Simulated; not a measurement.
Method: DFT PBE, scalar-relativistic, plane waves, PAW. Settings: cutoff 420 eV, Γ-centred meshes spaced at most about 0.3 Å⁻¹, and about 0.25 Å⁻¹ or finer for metals (2π included), Gaussian smearing. No spin polarisation.

The zero of energy is the elements' standard structures at the same level; no fitted shifts are applied.

Temperature and zero-point effects are left out. Larger cells and other orderings weren't all tried, so the list isn't exhaustive.

A search for Rb3Li2LaSi2 gave 4 distinct relaxed structures. Coordination counts La, Li or Rb atoms around Si (for each partner element, those within 1.25 times its shortest distance or 1.15 times the sum of covalent radii, where it is the nearest in units of that sum or under 1.3; a plus sign parts groups by distance over the sum of covalent radii; a slash parts the counts of unlike sites). Cells relaxed within their symmetry can be saddle points.

Q: Which structure of Rb3Li2LaSi2 came out lowest?

A: The one with space group P1 (No. 1), reached from: a relaxed cell, shaken at random and relaxed again. It has a = 4.489 Å, b = 5.136 Å, c = 16.941 Å, α = 87.4°, β = 85.5°, γ = 67.1°, 44.8 Å³/atom, no gap on the mesh. Rb on its first site has 2 Rb at 4.49 Å and 10 Rb at 4.91–5.39 Å; Li on its first site has 3 Si at 2.58–2.64 Å, 2 Li at 2.59–2.63 Å, 1 Si at 3.06 Å, 1 La at 3.12 Å, 1 Si at 3.36 Å, 1 La at 3.46 Å, 1 La at 3.69 Å and 1 Rb at 3.72 Å; around La lie 3 Si at 2.89–3.03 Å, 2 Li at 3.12–3.13 Å, 1 Si at 3.22 Å, 1 Si at 3.43 Å, 1 Li at 3.46 Å, 1 Li at 3.69 Å, 2 Rb at 4.35–4.36 Å, 2 La at 4.49 Å and 1 Rb at 4.66 Å; Si on its first site is surrounded by 1 Si at 2.38 Å, 1 Li at 2.62 Å, 4 Li at 2.82–3.06 Å, 1 La at 3.22 Å, 1 Li at 3.36 Å, 1 La at 3.43 Å and 2 Rb at 3.67–3.76 Å; 4 more sites not described. Its energy over the elements is −0.11 eV/atom. It lies below the elements, which doesn't yet make it stable against other compounds or structures. An observed structure of this formula, if there is one, may be missing.

```
Rb Li La Si
1.0
     4.48895    0.00000    0.00000
     1.99453    4.73294    0.00000
     1.32735    0.26746   16.88712
Rb Li La Si
3 2 1 2
Direct
  0.12695 0.18532 0.98054
  0.80815 0.75326 0.73291
  0.46533 0.62832 0.22419
  0.01811 0.48983 0.52653
  0.57163 0.31616 0.58956
  0.79041 0.04087 0.42249
  0.25378 0.95109 0.56559
  0.46564 0.63514 0.45819
```

Q: How much higher is the Pm structure with 39.1 Å³/atom and coordination Si 2+5/6+1 (reached from: SrCa3Br2N2 type (Pm))?

A: 210 meV/atom. It has no gap on its mesh. It holds Si–Si chains (shortest 2.41 Å).

Q: How much higher is the P4mm structure with 43.3 Å³/atom and coordination Si 1+4/5 (reached from: random cell)?

A: 0.35 eV/atom. It has no gap on its mesh. It holds Si–Si pairs (shortest 2.35 Å).

Some structure types and database cells were kept out of the candidates from the start, so a known form may be missing.
